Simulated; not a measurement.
SrBr2 in the fluorite structure at its r2SCAN geometry, run at 4 levels of theory. Note: simulated data, non-magnetic, for a generated structure that need not be the stable one.

The LDA input:
```yaml
crystal:
  lattice:
    - [0.0, 3.7025655932, 3.7025655932]
    - [3.7025655932, 0.0, 3.7025655932]
    - [3.7025655932, 3.7025655932, 0.0]
  atoms:
    - { symbol: Sr, position: [0.0, 0.0, 0.0] }
    - { symbol: Br, position: [0.25, 0.25, 0.25] }
    - { symbol: Br, position: [0.75, 0.75, 0.75] }
kpoints:
  mp_grid: { grid: [6, 6, 6] }
  band_path:
    path:
      - [0.0, 0.0, 0.0]
      - [0.5, 0.0, 0.5]
      - [0.625, 0.25, 0.625]
      - [0.375, 0.375, 0.75]
      - [0.5, 0.5, 0.5]
      - [0.5, 0.25, 0.75]
    npoints: 1
hamiltonian:
  xc: lda
scf:
  occupations: { method: fixed }
  n_extra_bands: 4
output:
  forces: true
  stress: true
  eigenvalues: true
```

Main results, then, where recorded, the levels near the gap in eV from the Fermi energy (columns number the bands from 0), one row a point of the path (Γ, X, U, K, L, W):
```
Crystal: 3 atoms, lattice volume = 101.517 Å³
Symmetry: 48 space group operations
Space group: Fm-3m (ITA 225)
```
```
Basis set: ecut = 420 eV, 1989 PW (Γ)
Bands: 16, of which v1, the nominal top of the filled ones, is band 12 counted from 1 (11 counted from 0)
k-points: 16 of 216
Free energy (F): -8838.427873 eV
Fermi energy:    3.012975 eV
--- Stress (GPa, compression-positive) ---
       -2.635896       0.000000       0.000000
        0.000000      -2.635896       0.000000
        0.000000       0.000000      -2.635896
  P = ⅓ Tr σ = -2.6359 GPa (-26.359 kbar)
```
```tsv
band_8	band_9	band_10	band_11	band_12	band_13	band_14
-2.276	-0.425	-0.425	-0.425	3.780	4.909	4.909
-2.152	-0.454	-0.454	0.000	4.224	5.731	6.190
-1.978	-0.799	-0.647	-0.126	4.752	5.793	5.984
-1.978	-0.799	-0.647	-0.126	4.752	5.793	5.984
-1.705	-1.538	-1.247	-1.247	5.463	5.463	6.140
-1.405	-1.405	-0.358	-0.115	5.122	5.560	5.875
```

The LDA gap is indirect, 3.78 eV (X to Γ), below the direct gap of 4.20 eV at Γ.

**Question.** Another run on the same cell gave
```
Basis set: ecut = 420 eV, 1989 PW (Γ)
Bands: 32, of which v1, the nominal top of the filled ones, is band 24 counted from 1 (23 counted from 0)
k-points: 16 of 216
Free energy (F): -9118.322486 eV
Fermi energy:    3.304011 eV
--- Stress (GPa, compression-positive) ---
        0.556328       0.000000       0.000000
        0.000000       0.556328       0.000000
        0.000000       0.000000       0.556328
  P = ⅓ Tr σ = 0.5563 GPa (5.563 kbar)
```
```tsv
band_16	band_17	band_18	band_19	band_20	band_21	band_22	band_23	band_24	band_25	band_26	band_27	band_28	band_29
-2.124	-2.124	-0.791	-0.791	-0.257	-0.257	-0.257	-0.257	4.179	4.179	5.107	5.107	5.107	5.107
-2.016	-2.016	-0.616	-0.616	-0.291	-0.291	0.000	0.000	4.497	4.497	5.899	5.899	6.380	6.380
-1.903	-1.903	-0.884	-0.884	-0.546	-0.546	-0.121	-0.121	5.005	5.005	5.968	5.968	6.182	6.182
-1.903	-1.903	-0.884	-0.884	-0.546	-0.546	-0.121	-0.121	5.005	5.005	5.968	5.968	6.182	6.182
-1.576	-1.576	-1.547	-1.547	-1.260	-1.260	-1.082	-1.082	5.646	5.646	5.670	5.670	6.294	6.294
-1.409	-1.409	-1.390	-1.390	-0.336	-0.336	-0.108	-0.108	5.364	5.364	5.783	5.783	6.047	6.047
```
Which level of theory and mesh gave it?

**Answer.** It is PBE+SOC, on 6×6×6; the blocks that differ from the first input, but for the band path:
```yaml
hamiltonian:
  xc: pbe
scf:
  occupations: { method: fixed }
  n_extra_bands: 8
magnetization:
  noncollinear: true
  spin_orbit: true
```
With PBE+SOC the valence top lies at X and the conduction bottom at Γ, 4.18 eV higher; the smallest vertical gap, at Γ, is 4.44 eV. The mean pressure is +0.56 GPa (compression positive), so PBE+SOC would enlarge the cell's volume.

r2SCAN. Against the first input these blocks differ (the band path and keys that only write files left aside):
```yaml
hamiltonian:
  xc: r2scan
```

```
Basis set: ecut = 500 eV, 2637 PW (Γ)
Bands: 16, of which v1, the nominal top of the filled ones, is band 12 counted from 1 (11 counted from 0)
k-points: 16 of 216
Free energy (F): -9148.065439 eV
Fermi energy:    2.929126 eV
--- Stress (GPa, compression-positive) ---
        0.001068       0.000000       0.000000
        0.000000       0.001068       0.000000
        0.000000       0.000000       0.001068
  P = ⅓ Tr σ = 0.0011 GPa (0.011 kbar)
```
```tsv
band_8	band_9	band_10	band_11	band_12	band_13	band_14
-2.252	-0.427	-0.427	-0.427	4.844	5.695	5.695
-2.151	-0.434	-0.434	0.000	4.999	6.646	6.992
-1.971	-0.773	-0.630	-0.121	5.505	6.692	6.774
-1.971	-0.773	-0.630	-0.121	5.505	6.692	6.774
-1.670	-1.506	-1.240	-1.240	6.238	6.238	7.028
-1.388	-1.388	-0.334	-0.118	5.833	6.398	6.771
```

r2SCAN gives an indirect gap of 4.84 eV, from X to Γ; the least direct gap is 5.00 eV at X. The mean stress is close to zero (0.00 GPa).

**Question.** Another run on the same cell gave
```
Basis set: ecut = 420 eV, 1989 PW (Γ)
Bands: 16, of which v1, the nominal top of the filled ones, is band 12 counted from 1 (11 counted from 0)
k-points: 8 of 64
hybrid outer 1: dexx = +8.335e-3 eV, tail = 2.26e-5 eV
hybrid outer 2: dexx = +6.003e-7 eV, tail = 1.66e-8 eV, Δε = 7.11e-4 eV
Free energy (F): -9123.290880 eV
Fermi energy:    2.132991 eV
--- Stress (GPa, compression-positive) ---
        0.077944       0.000000       0.000000
        0.000000       0.077944       0.000000
        0.000000       0.000000       0.077944
  P = ⅓ Tr σ = 0.0779 GPa (0.779 kbar)
```
```tsv
band_8	band_9	band_10	band_11	band_12	band_13	band_14
-2.435	-0.458	-0.458	-0.458	6.013	7.093	7.093
-2.326	-0.469	-0.469	0.000	6.364	7.990	8.564
-2.131	-0.836	-0.684	-0.129	6.918	8.042	8.313
-2.131	-0.836	-0.684	-0.129	6.918	8.042	8.313
-1.800	-1.614	-1.348	-1.348	7.721	7.721	8.453
-1.504	-1.504	-0.364	-0.123	7.300	7.837	8.127
```
Which level of theory and mesh gave it?

**Answer.** It is PBE0, judged by the exchange loop and the size of the gap (a near hybrid could fit too), on 4×4×4; the blocks that differ from the first input, but for the band path:
```yaml
kpoints:
  mp_grid: { grid: [4, 4, 4] }
hamiltonian:
  xc: pbe0
```
The PBE0 gap is indirect, 6.01 eV (X to Γ), below the direct gap of 6.36 eV at X. The mean stress, +0.1 GPa, is small, and the program warns that its thresholds are loose for a hybrid's stress.

The hybrids run on coarser meshes, which limits their stresses and small splittings of levels.

Totals of different functionals, or with and without spin-orbit coupling, can't be compared.

Only the levels marked +SOC include spin-orbit coupling.

The meshes of the hybrids are coarse, so their gaps aren't converged to the digits shown.

Time and hardware: 7 timed runs behind this (inputs of 3 atoms) needed 0.98 to 30 s of wall time each (median 3.2 s), on 2 threads (processor not recorded). For example: LDA single point, 0.98 s; PBE band structure, 1.4 s; r2SCAN single point, 2.7 s; PBE relaxation, 3.2 s; r2SCAN relaxation, 7.1 s; PBE0 single point, 30 s. The times give a sense of scale, and aren't a controlled comparison. The program was a development build.
